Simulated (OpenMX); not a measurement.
Here is an OpenMX 3.8.5 calculation.

Contents of run.py:

```python
from ase.io import read
from ase.calculators.openmx import OpenMX
from ase.calculators.mixing import SumCalculator
from dftd4.ase import DFTD4

atoms = read('VAs.cif')

def calculator():
    omx = OpenMX(
        label='VAs',
        command='openmx',
        nohup=True,
        xc='GGA-PBE',
        kpts=(7, 7, 7),
        system_currentdirectory='./',
        data_path='./DFT_DATA13',
        level_of_fileout=0,
        definition_of_atomic_species=[['V', 'V6.0-s3p2d2', 'V_PBE13'], ['As', 'As7.0-s3p2d2', 'As_PBE13']],
        atoms_speciesandcoordinates_unit='Ang',
        atoms_speciesandcoordinates=[['1', 'V', '0', '0', '0', 7.5, 5.5], ['2', 'As', '0', '0', '0', 7.5, 7.5]],
        scf_spinpolarization='on',
        scf_electronictemperature=580.226,
        scf_energycutoff=500.0,
        scf_maxiter=160,
        scf_eigenvaluesolver='band',
        scf_mixing_type='rmm-diisk',
        scf_init_mixing_weight=0.01,
        scf_min_mixing_weight=0.001,
        scf_max_mixing_weight=0.2,
        scf_mixing_history=40,
        scf_mixing_startpulay=15,
        scf_criterion=1e-08,
    )
    return SumCalculator([omx, DFTD4(method='pbe')])

atoms.calc = calculator()
print('stress_eV_A3', atoms.get_stress().round(8).tolist())
print('forces_eV_A', atoms.get_forces().round(6).tolist())
print('energy_eV', round(atoms.get_potential_energy(), 6))
print('dispersion_eV', round(atoms.calc.mixer.calcs[1].get_potential_energy(atoms), 6))
```

File VAs.cif:

```cif
data_VAs
_cell_length_a 3.06811000
_cell_length_b 3.06811000
_cell_length_c 3.06811000
_cell_angle_alpha 90.00000000
_cell_angle_beta 90.00000000
_cell_angle_gamma 90.00000000
_space_group_name_H-M_alt 'P1'
_space_group_name_Hall 'P 1'
_space_group_IT_number 1
loop_
_space_group_symop_operation_xyz
'x,y,z'
loop_
_atom_site_label
_atom_site_type_symbol
_atom_site_symmetry_multiplicity
_atom_site_Wyckoff_symbol
_atom_site_fract_x
_atom_site_fract_y
_atom_site_fract_z
_atom_site_occupancy
V1 V 1 a 0.0000000000 0.0000000000 0.0000000000 1
As1 As 1 a 0.5000000000 0.5000000000 0.5000000000 1
```

Potentials or basis: OpenMX 2013 PBE set, V6.0-s3p2d2, As7.0-s3p2d2, grid cutoff 500 Ry.

Command:

```sh
$ python run.py > run.log
```

Question: Predict the Mulliken charges.

Answer: V +0.33; As -0.33 e.

Question: Predict the dispersion energy per atom.

Answer: -0.464 eV.

Caveat: the basis of atomic orbitals isn't converged, which shifts pressures, moduli and gaps.

The PBE+D4 single point behind this (2 atoms in its input) took 14 min on one thread of Intel Xeon at 2.5 GHz (Skylake/Cascade Lake). The host was shared with other jobs, which can slow a run.
